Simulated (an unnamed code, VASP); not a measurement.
**One calculation of GaAs, two programs**

```xyz
4
Lattice="3.7664 0.0000 0.0000 0.0000 3.7664 0.0000 0.0000 0.0000 6.9153" Properties=species:S:1:pos:R:3 pbc="T T T"
Ga    1.8832    0.0000    0.0000
Ga    0.0000    1.8832    3.4577
As    0.0000    0.0000    1.7288
As    0.0000    0.0000    5.1865
```

Alike in both runs: functional PBE; k mesh 6 × 6 × 4; occupations gaussian, width 0.1 eV; no spin polarisation.

The unnamed code relaxed the structure, and its values are those at the end. VASP's run is a single point on that final structure, the one shown.

|  | VASP | unnamed code |
| --- | --- | --- |
| version | VASP 6.6.1 | unnamed code |
| potentials or method | VASP PAW PBE potentials, release 64 (Ga_d, As) | scalar-relativistic, plane waves, PAW |
| plane-wave cutoff (eV) | 520 | 420 |
| valence electrons in the cell | 36 | 56 |

The unnamed code gave:

```
gap on the k mesh at the Fermi level (eV) : none
pressure (GPa)                            : 0.1
```

Estimate VASP's values.

gap on the k mesh at the Fermi level (eV): none; pressure (GPa): 0.2.

A gap of «none» marks a metal or a gap that the smearing closes. The two sets of potentials don't hold the same shells in valence.

How long it took:

|  | unnamed code | VASP |
| --- | --- | --- |
| wall time | 24 s | not given |
| run on | 1 thread | 1 core |
| processor | AMD EPYC 7R43 (Zen 3) | AMD EPYC 7R43 (Zen 3) |
| launch command | `dft run input.yaml --threads 1 --pin off --max-ram 2048MiB --backend cpu --events-out ev --progress --plain --runs-dir out` | `mpirun -np 1 vasp_std > vasp.out` |

Each time is that of a single run on a shared host, so it is rough. The unnamed code's time covers its whole relaxation, of 5 steps. The unnamed code was a development build.
